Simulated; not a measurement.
# A C vacancy and O started on a C site in diamond C, 31 atoms, charge −1, part 2 of 2

PAW. Earlier steps stand in the parts before.

## 5. Changed settings: mixing beta 0.4

in.yaml reads:

```yaml
crystal:
  lattice:
    - [7.107606, 0.000000, 0.000000]
    - [0.000000, 7.107606, 0.000000]
    - [0.000000, 0.000000, 3.553803]
  atoms:
    - { symbol: C, position: [0.997675, 0.995329, 0.976985] }
    - { symbol: C, position: [0.976540, 0.502523, 0.012852] }
    - { symbol: C, position: [0.536125, 0.037793, 0.011082] }
    - { symbol: C, position: [0.107741, 0.107042, 0.280963] }
    - { symbol: C, position: [0.125813, 0.612841, 0.205609] }
    - { symbol: C, position: [0.635634, 0.133443, 0.231890] }
    - { symbol: C, position: [0.258392, 0.262185, 0.982651] }
    - { symbol: C, position: [0.228213, 0.726512, 0.015516] }
    - { symbol: C, position: [0.750739, 0.230276, 0.995402] }
    - { symbol: C, position: [0.766722, 0.763597, 0.018385], spin: 0.429 }
    - { symbol: C, position: [0.356719, 0.398351, 0.219433], spin: 0.429 }
    - { symbol: C, position: [0.379951, 0.877733, 0.243431] }
    - { symbol: C, position: [0.841941, 0.335912, 0.205482] }
    - { symbol: C, position: [0.886668, 0.866969, 0.250104] }
    - { symbol: C, position: [0.260844, 0.027166, 0.467978] }
    - { symbol: C, position: [0.237413, 0.486969, 0.476534] }
    - { symbol: C, position: [0.735729, 0.998152, 0.528852] }
    - { symbol: C, position: [0.748686, 0.525415, 0.521168], spin: 0.429 }
    - { symbol: C, position: [0.377810, 0.132342, 0.790990] }
    - { symbol: C, position: [0.369083, 0.608575, 0.749003], spin: 0.429 }
    - { symbol: C, position: [0.878079, 0.144857, 0.759133] }
    - { symbol: C, position: [0.879391, 0.632174, 0.718204] }
    - { symbol: C, position: [0.990385, 0.272507, 0.544810] }
    - { symbol: C, position: [0.000378, 0.736682, 0.464776] }
    - { symbol: C, position: [0.502566, 0.241182, 0.508656] }
    - { symbol: C, position: [0.510269, 0.756483, 0.465370], spin: 0.429 }
    - { symbol: C, position: [0.152414, 0.362905, 0.725866] }
    - { symbol: C, position: [0.092755, 0.886427, 0.757189] }
    - { symbol: C, position: [0.617049, 0.352991, 0.735699], spin: 0.429 }
    - { symbol: C, position: [0.628600, 0.878093, 0.702743] }
    - { symbol: O, position: [0.500121, 0.479616, 0.994533], spin: 0.429 }
kpoints:
  mp_grid: { grid: [2, 2, 2], shift: [0.5, 0.5, 0.5] }
hamiltonian:
  xc: pbesol
total_charge: -1
magnetization:
  spin_polarized: true
scf:
  occupations: { method: fermi_dirac, width: 0.01 }
  max_iter: 100
  mixing: { beta: 0.4 }
output:
  forces: true
  eigenvalues: true
  stress: true
```

Run with:

```console
> dft run in.yaml --threads 8 --pin off --max-ram 13300MiB --runs-dir r --events-out ev --progress --plain
```

What it wrote, shortened:

```text
Pseudopotentials: kind: paw
Functional definition: PBEsol
[...]
Crystal: 31 atoms, lattice volume = 179.531 Å³
Basis set: ecut = 420 eV, 3535 PW (Γ), exchange–correlation on 96×96×48 points (8 copies of the dense FFT grid, shifted against one another)
Bands: 97, of which v1, the nominal top of the filled ones, is band 64 counted from 1 (63 counted from 0)
Symmetry: 1 space group operations
Space group: P1 (ITA 1), of the structure as read, at distance tolerance 5.6e-5 Å
Magnetic group: BNS 1.1 (UNI 1), of the structure as read, at distance tolerance 5.6e-5 Å
k-points: 4 of 8 (time reversal used)
[...]
Starting moments: Σ|m| = 3.003 μB on 7 of 31 sites
[...]
SCF iter   1: F=—  HF=-7928.368471 eV  |F-HF|=—  |Δ(HF+E_count)|=         —  Δρ=9.13e-2 (↑9.13e-2 ↓8.42e-2)  dr2=6.41e1  dr2_m=4.68e-1  M=0.986 μB ∫|m|=1.186 μB  β_m=0.40  ethr=3.10e-3  ⟨swp⟩=6.6  Hψ=3227  notcnv=0  defer=160
[...]
Spin contamination: 0.0989 ħ² per cell (⟨S²⟩ above its minimum at these occupations)
[...]
Free energy (F): -7911.319002 eV
[...]
E sigma→0 (E₀):  -7911.318906 eV
Entropy (-TS):   -0.000190 eV (-0.006 meV/atom)
Fermi energy:    15.198657 eV
[...]
--- Forces (eV/Å), atoms counted from 1 ---
  atom   1  C     -3.21928623     5.74021806     7.68329127
  atom   2  C      1.95232439    -2.19744854    -3.30260636
  atom   3  C    -13.02828695   -12.62108633    -7.56145509
  atom   4  C      1.81619168     5.23837057    -3.44232349
  atom   5  C     -7.81732763    -3.55823391     9.76563758
  atom   6  C      0.58588017    -0.81035638    10.29228033
  atom   7  C     -1.42259855    -1.52214750     2.80647207
  atom   8  C      9.11439704     8.20897942    -7.38901487
[...]
--- Stress (GPa, compression-positive) ---
       30.431510      13.643618      -4.059630
       13.643620      28.839990       5.350911
       -4.059629       5.350911      28.890254
  P = ⅓ Tr σ = 29.3873 GPa (293.873 kbar)
--- Band table (eV; the first three rows and the last of 8) ---
[...]
```

Wall time 4.5 s (8 threads of Arm Neoverse-V2, shared host); peak memory 0.86 GiB.

Against the first run: energy 0.0 meV/atom; forces by 0.000 eV/Å rms; frontier spacing 0.10 eV (base 0.10).

## 6. Variant: charge changed by 1

in.yaml, as its differences from that of step 5:

```diff
@@ -41,3 +41,2 @@
   xc: pbesol
-total_charge: -1
 magnetization:
@@ -46,4 +45,3 @@
   occupations: { method: fermi_dirac, width: 0.01 }
-  max_iter: 100
-  mixing: { beta: 0.4 }
+  max_iter: 60
 output:
```

Run with:

```console
> dft run in.yaml --threads 8 --pin off --max-ram 13300MiB --runs-dir r --events-out ev --progress --plain
```

What it wrote, shortened:

```text
[... 2 set-up lines as earlier in the session ...]
[...]
Crystal: 31 atoms, lattice volume = 179.531 Å³
Basis set: ecut = 420 eV, 3535 PW (Γ), exchange–correlation on 96×96×48 points (8 copies of the dense FFT grid, shifted against one another)
Bands: 96, of which v1, the nominal top of the filled ones, is band 63 counted from 1 (62 counted from 0)
[... 2 set-up lines as earlier in the session ...]
Magnetic group: BNS 1.1 (UNI 1), of the structure as read, at distance tolerance 5.6e-5 Å
k-points: 4 of 8 (time reversal used)
[...]
Starting moments: Σ|m| = 3.003 μB on 7 of 31 sites
[...]
SCF iter   1: F=—  HF=-7943.121268 eV  |F-HF|=—  |Δ(HF+E_count)|=         —  Δρ=9.02e-2 (↑9.02e-2 ↓8.32e-2)  dr2=6.27e1  dr2_m=3.90e-1  M=1.083 μB ∫|m|=1.240 μB  β_m=0.30  ethr=3.10e-3  ⟨swp⟩=6.6  Hψ=3113  notcnv=0  defer=164
[...]
Spin contamination: 0.0077 ħ² per cell (⟨S²⟩ above its minimum at these occupations)
[...]
Free energy (F): -7926.353172 eV
[...]
E sigma→0 (E₀):  -7926.353172 eV
Fermi energy:    14.745664 eV
[...]
--- Forces (eV/Å), atoms counted from 1 ---
  atom   1  C     -3.48281665     5.69355716     7.55961684
  atom   2  C      2.16326701    -2.59877980    -3.53621650
  atom   3  C    -13.38951847   -12.98949589    -7.80066820
  atom   4  C      1.78084851     5.49884340    -3.47066063
  atom   5  C     -7.92843524    -3.57630743    10.01260110
  atom   6  C      0.64949383    -0.87352547    10.53339057
  atom   7  C     -1.57223463    -1.79929258     2.90312843
  atom   8  C      9.07218110     8.78992983    -7.44642923
[...]
--- Stress (GPa, compression-positive) ---
       31.160960      15.102582      -3.096504
       15.102584      30.471469       5.225225
       -3.096504       5.225224      32.444818
  P = ⅓ Tr σ = 31.3591 GPa (313.591 kbar)
--- Band table (eV; the first three rows and the last of 8) ---
[...]
```

Run time: 3.9 s. Hardware: 8 threads of Arm Neoverse-V2, shared host; peak memory 0.85 GiB.

Compared with the base run, forces by 0.236 eV/Å rms; frontier spacing 0.35 eV (base 0.10). Total energies of different functionals, charges or dispersion terms don't compare.

## 7. Outcome

This closing draws on all 2 parts.

| settings | status | cycles | time | energy from base (meV/atom) | forces from base (eV/Å rms) | filled to empty level on the mesh (eV) |
| --- | --- | --- | --- | --- | --- | --- |
| base | converged | 20 | 5.1 s (8 CPU threads) | 0 | 0 | 0.10 |
| functional PBE0 | converged | 60 | 71 s (8 CPU threads) | - | 0.446 | 1.14 |
| 4 extra bands | converged | 19 | 3.8 s (8 CPU threads) | 0.0 | 0.000 | 0.10 |
| mixing beta 0.4 | converged | 19 | 4.5 s (8 CPU threads) | 0.0 | 0.000 | 0.10 |
| charge changed by 1 | converged | 15 | 3.9 s (8 CPU threads) | - | 0.236 | 0.35 |

**Reading.** Among these variants the forces move most with functional PBE0 (0.446 eV/Å rms).
